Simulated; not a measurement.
# InGaN2: the cost of one run

Method: reference: DFT, HSE06, plane waves, PAW.

1 further run of the same task is left out (it didn't finish).

### Step 1. Starting point

It takes space group P3m1 (No. 156, trigonal). The conventional cell has a = 3.359 Å, b = 3.359 Å, c = 5.505 Å, α = 90.00°, β = 90.00°, γ = 120.00°. Ga (site symmetry 3m) has 4 N at 1.92 to 2.03 Å as nearest neighbours. In (site symmetry 3m) has 4 N at 2.10 to 2.18 Å as nearest neighbours. N (site symmetry 3m) has 1 Ga at 1.92 Å and 3 In at 2.10 Å as nearest neighbours. Around N (site symmetry 3m) lie 3 Ga at 2.03 Å and 1 In at 2.18 Å.

As a file:

```xyz
4
Lattice="3.3594 0.0000 0.0000 -1.6797 2.9093 0.0000 0.0000 0.0000 5.5048" Properties=species:S:1:pos:R:3 pbc="T T T"
Ga    0.0000    1.9395    0.0133
In    1.6797    0.9698    2.7539
N     0.0000    1.9395    1.9360
N     1.6797    0.9698    4.9302
```

### Step 2. Baseline

Input file input.yaml:

```yaml
crystal:
  lattice:
    - [3.3593858841, 0.0, 0.0]
    - [-1.6796929421, 2.9093135168, 0.0]
    - [0.0, 0.0, 5.5048038382]
  atoms:
    - { symbol: Ga, position: [0.3333333333, 0.6666666667, 0.0024208229] }
    - { symbol: In, position: [0.6666666667, 0.3333333333, 0.5002698724] }
    - { symbol: "N", position: [0.3333333333, 0.6666666667, 0.3516954189] }
    - { symbol: "N", position: [0.6666666667, 0.3333333333, 0.8956138858] }
kpoints:
  mp_grid: { grid: [6, 6, 2] }
hamiltonian:
  xc: hse06
scf:
  occupations: { method: fixed }
  n_extra_bands: 5
output:
  forces: true
  stress: true
  eigenvalues: true
```

Launch:

```
$ dft run input.yaml --threads 4 --pin off --max-ram 3686MiB --backend cpu --events-out ev --progress --plain --runs-dir out
```

**Question.** How long does this run take on 4 threads of Arm Neoverse V2, shared host, and how much memory does it need?

About 14 s, with a peak of 1.1 GiB.
